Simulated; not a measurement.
An input:

```yaml
crystal:
  lattice:
    - [-2.0359161491, 2.0359161491, 2.0359161491]
    - [2.0359161491, -2.0359161491, 2.0359161491]
    - [2.0359161491, 2.0359161491, -2.0359161491]
  atoms:
    - { symbol: "Y", position: [0.0, 0.0, 0.0], spin: 0.25 }
hamiltonian:
  xc: r2scan
  pseudopotentials:
    kind: paw
    paw:
      "Y": "pseudopotentials/Y.paw"
basis:
  ecutwfc: 500
  fft_grid_basis: typed
kpoints:
  mp_grid: { grid: [18, 18, 18], shift: [0, 0, 0] }
magnetization:
  spin_polarized: true
scf:
  occupations: { method: fermi_dirac, width: 0.05 }
```

Output

```
Engine: dft, x86_64-unknown-linux-gnu
Pseudopotentials: kind: paw
Pseudopotential: Y, paw, valence charge 11, recommended cutoff 500 eV (meta_gga) 
Functional definition: r2SCAN
  parameter k0 = 0.174
  parameter k1 = 0.065
  parameter a1 = 4.9479
  exchange = r2scan_x(k0 = k0, k1 = k1, a1 = a1)
  correlation = r2scan_c
Crystal: 1 atoms, lattice volume = 33.755 Å³
Basis set: ecut = 500 eV, 887 PW (Γ), exchange–correlation on 108×108×108 points (64 copies of the dense FFT grid, shifted against one another)
Bands: 10, of which v1, the nominal top of the filled ones, is band 6 counted from 1 (5 counted from 0)
Symmetry: 48 space group operations
Space group: Im-3m (ITA 229), of the structure as read, at distance tolerance 3.2e-5 Å
Magnetic group: BNS 229.140 (UNI 1642), of the structure as read, at distance tolerance 3.2e-5 Å
k-points: 195 of 5832
Non-local potential: Y, projectors of the file, l = 0: 3, l = 1: 2, l = 2: 2, l = 3: 1
PAW form: soft (Blöchl's): semilocal exchange-correlation on the pseudo side does not see the compensation charge
PAW frozen core: Y, regenerated for the run's functional (the file was generated under x = pbe(κ = 0.804, μ = 0.2195149727645171), c = pbe(β = 0.06672455060314922))
PAW one-centre angular grid: Y, 590 points (default); XC on 160 Gauss nodes
Initial density: superposition of atomic densities (chi_scale 0.1, normalization cell)
Starting moments: Σ|m| = 0.25 μB on 1 of 1 site
Initial wavefunctions: pseudopotential atomic-orbital guess
Functional: x = r2scan, c = r2scan; τ floored in thin density (d = 2e-4 eV/Å³)
iter 1 solved again at ethr=1.53e-3 eV; its pass at ethr=3.10e-3 eV (dr2=1.69e-1 eV) is discarded
SCF iter   1: F=—  HF=-3859.569781 eV  |F-HF|=—  |Δ(HF+E_count)|=         —  Δρ=1.07e-2 (↑1.07e-2 ↓8.04e-3)  dr2=1.74e-1  dr2_τ=7.57e-4  dr2_m=1.17e-3  M=0.228 μB ∫|m|=0.228 μB  β_m=1.00  ethr=1.53e-3  ⟨swp⟩=1.6  Hψ=30335  notcnv=0
Mixer restart at iter 1: flushing history
spin=Collinear: Kerker preconditioning applied to the charge; magnetization (m = ρ↑ − ρ↓) channel mixes plain (no charge-response kernel on spin).
SCF iter   2: F=—  HF=-3859.631172 eV  |F-HF|=—  |Δ(HF+E_count)|=         —  Δρ=8.02e-3 (↑8.02e-3 ↓7.28e-3)  dr2=1.17e-1  dr2_τ=1.51e-4  dr2_m=1.02e-4  M=0.231 μB ∫|m|=0.231 μB  β_m=1.00  ethr=1.53e-3  ⟨swp⟩=2.4  Hψ=6060  notcnv=0
Mixer restart at iter 2: flushing history
SCF iter   3: F=—  HF=-3859.624269 eV  |F-HF|=—  |Δ(HF+E_count)|=   6.90e-3  Δρ=6.23e-3 (↑6.23e-3 ↓6.08e-3)  dr2=7.64e-2  dr2_τ=1.36e-4  dr2_m=7.17e-5  M=0.259 μB ∫|m|=0.259 μB  β_m=0.59  ethr=1.07e-3  ⟨swp⟩=1.5  Hψ=4544  notcnv=0  κ⁻¹=1.0e0(r=1)
SCF iter   4: F=—  HF=-3859.616429 eV  |F-HF|=—  |Δ(HF+E_count)|=   7.84e-3  Δρ=2.41e-3 (↑1.72e-3 ↓2.41e-3)  dr2=2.10e-3  dr2_τ=3.76e-5  dr2_m=6.01e-4  M=0.378 μB ∫|m|=0.378 μB  β_m=1.00  ethr=6.94e-4  ⟨swp⟩=2.5  Hψ=7519  notcnv=0  κ⁻¹=7.9e-4(r=2)
SCF iter   5: F=—  HF=-3859.618870 eV  |F-HF|=—  |Δ(HF+E_count)|=   2.44e-3  Δρ=7.79e-4 (↑7.79e-4 ↓7.78e-4)  dr2=5.35e-4  dr2_τ=3.93e-6  dr2_m=3.80e-5  M=0.407 μB ∫|m|=0.407 μB  β_m=1.00  ethr=1.91e-5  ⟨swp⟩=2.0  Hψ=7637  notcnv=0  κ⁻¹=3.5e-4(r=3)
SCF iter   6: F=—  HF=-3859.618822 eV  |F-HF|=—  |Δ(HF+E_count)|=   4.80e-5  Δρ=4.12e-4 (↑4.12e-4 ↓2.35e-4)  dr2=4.28e-5  dr2_τ=1.66e-6  dr2_m=2.07e-5  M=0.439 μB ∫|m|=0.439 μB  β_m=1.00  ethr=4.87e-6  ⟨swp⟩=3.0  Hψ=5940  notcnv=0  κ⁻¹=3.5e-4(r=4)
SCF iter   7: F=—  HF=-3859.618886 eV  |F-HF|=—  |Δ(HF+E_count)|=   6.38e-5  Δρ=1.98e-4 (↑1.98e-4 ↓1.72e-4)  dr2=7.39e-6  dr2_τ=8.85e-7  dr2_m=7.48e-6  M=0.457 μB ∫|m|=0.457 μB  β_m=1.00  ethr=3.89e-7  ⟨swp⟩=2.0  Hψ=6247  notcnv=0  κ⁻¹=5.6e-5(r=5)
SCF iter   8: F=—  HF=-3859.618924 eV  |F-HF|=—  |Δ(HF+E_count)|=   3.76e-5  Δρ=1.17e-4 (↑1.17e-4 ↓1.13e-4)  dr2=2.00e-6  dr2_τ=2.51e-7  dr2_m=2.77e-6  M=0.469 μB ∫|m|=0.469 μB  β_m=1.00  ethr=6.72e-8  ⟨swp⟩=2.0  Hψ=6258  notcnv=0  κ⁻¹=4.5e-6(r=6)
SCF iter   9: F=—  HF=-3859.618938 eV  |F-HF|=—  |Δ(HF+E_count)|=   1.45e-5  Δρ=5.03e-5 (↑5.03e-5 ↓3.69e-5)  dr2=4.76e-7  dr2_τ=1.85e-8  dr2_m=3.31e-7  M=0.483 μB ∫|m|=0.483 μB  β_m=1.00  ethr=1.82e-8  ⟨swp⟩=2.1  Hψ=6332  notcnv=0  κ⁻¹=1.1e-6(r=7)
SCF iter  10: F=—  HF=-3859.618935 eV  |F-HF|=—  |Δ(HF+E_count)|=   3.30e-6  Δρ=2.38e-5 (↑2.38e-5 ↓1.42e-5)  dr2=2.54e-7  dr2_τ=2.58e-9  dr2_m=1.08e-8  M=0.488 μB ∫|m|=0.488 μB  β_m=1.00  ethr=4.32e-9  ⟨swp⟩=2.1  Hψ=6370  notcnv=0  κ⁻¹=3.1e-7(r=8)
SCF iter  11: F=—  HF=-3859.618933 eV  |F-HF|=—  |Δ(HF+E_count)|=   1.70e-6  Δρ=1.25e-5 (↑6.68e-6 ↓1.25e-5)  dr2=6.00e-8  dr2_τ=5.21e-10  dr2_m=7.31e-9  M=0.488 μB ∫|m|=0.488 μB  β_m=1.00  ethr=2.30e-9  ⟨swp⟩=2.0  Hψ=6180  notcnv=0  κ⁻¹=8.0e-8(r=8)
SCF iter  12: F=—  HF=-3859.618933 eV  |F-HF|=—  |Δ(HF+E_count)|=   1.30e-7  Δρ=5.02e-6 (↑4.02e-6 ↓5.02e-6)  dr2=3.79e-9  dr2_τ=5.29e-10  dr2_m=4.56e-9  M=0.488 μB ∫|m|=0.488 μB  β_m=1.00  ethr=5.45e-10  ⟨swp⟩=2.0  Hψ=5981  notcnv=0  κ⁻¹=2.1e-6(r=8)
SCF iter  13: F=—  HF=-3859.618933 eV  |F-HF|=—  |Δ(HF+E_count)|=   2.03e-8  Δρ=1.80e-6 (↑1.80e-6 ↓1.74e-6)  dr2=1.01e-9  dr2_τ=1.26e-10  dr2_m=5.34e-11  M=0.487 μB ∫|m|=0.487 μB  β_m=1.00  ethr=3.44e-11  ⟨swp⟩=2.8  Hψ=6723  notcnv=0  κ⁻¹=1.5e-6(r=8)
SCF iter  14: F=-3859.618933 eV  HF=-3859.618933 eV  |F-HF|=1.30e-9  |Δ(HF+E_count)|=   2.15e-8  Δρ=7.66e-7 (↑7.66e-7 ↓7.12e-7)  dr2=1.70e-10  dr2_τ=1.89e-11  dr2_m=4.29e-11  M=0.487 μB ∫|m|=0.487 μB  ethr=9.23e-12  ⟨swp⟩=1.0  Hψ=11704  notcnv=0
SCF 1 converged in 14 iterations: F = -3859.618933 eV  dr2 = 1.70e-10
this state was not tested for a lower state beside it, because the mixer in use, unlike msr1, does not test its closes by its own steps (another_mixer; see scf.mixing.algorithm and scf.lower_state_search)
SCF converged after 14 iterations
Magnetization: 0.4872 μB (5.7436 up, 5.2564 down)
Absolute magnetization: 0.4872 μB (∫|ρ↑−ρ↓|, with the PAW one-centre terms)
Spin contamination: 0.0005 ħ² per cell (⟨S²⟩ above its minimum at these occupations)
Per-site moments (μB) at R_I (Å): [(0.2556204202075499, 1.4546029617038592)]
Free energy (F): -3859.618933 eV
Harris-Foulkes:  -3859.618933 eV  (|F-HF|=1.30e-9)
Internal energy: -3859.602960 eV  (E = F + TS)
E sigma→0 (E₀):  -3859.610946 eV
Entropy (-TS):   -0.015973 eV (-15.973 meV/atom)
Fermi energy:    9.211460 eV
--- Per-component energies (eV) ---
  E_band       = -134.268705
  E_kinetic    = 303.455078
  E_local      = -621.291480  (includes V_loc(G=0)·N_el)
  E_nonlocal   = 49.715812
  E_hartree    = 196.097224
  E_xc         = -167.191116
  E_vxc        = -220.852465  (∫ρ·V_xc dr)
  E_paw        = -2841.611567  (= ΣΔE_a)
  E_vpaw       = -49.553446  (= ΣTr[D̂ρ^β])
  E_aug_tail   = 0.000003  (compensation charges beyond the density's cutoff)
  E_vtau       = 12.063413  (kinetic-family band-sum trace: ∫τ·v_τ [+ j·A + Jᵃ·Aᵃ] dr)
  E_ewald      = -778.622962
  E_core_change = -0.153953  (= ΣΔE_core)
  E_smearing   = -0.015973  (= −TS)
  E_closure    = -0.000000  (closes the sum)
  Σ components = -3859.618933   (vs F -3859.618933, Δ=0.00e0)
```

Time and hardware: a run of the calculation behind this took 9.7 s of wall time on 2 threads of Arm Neoverse V2, with a peak memory of 0.47 GiB. Launch command: `dft run input.yaml --threads 2 --pin off --max-ram 6144MiB --backend cpu --events-out ev --progress --plain --runs-dir out`. The host was shared, and the program was a development build.
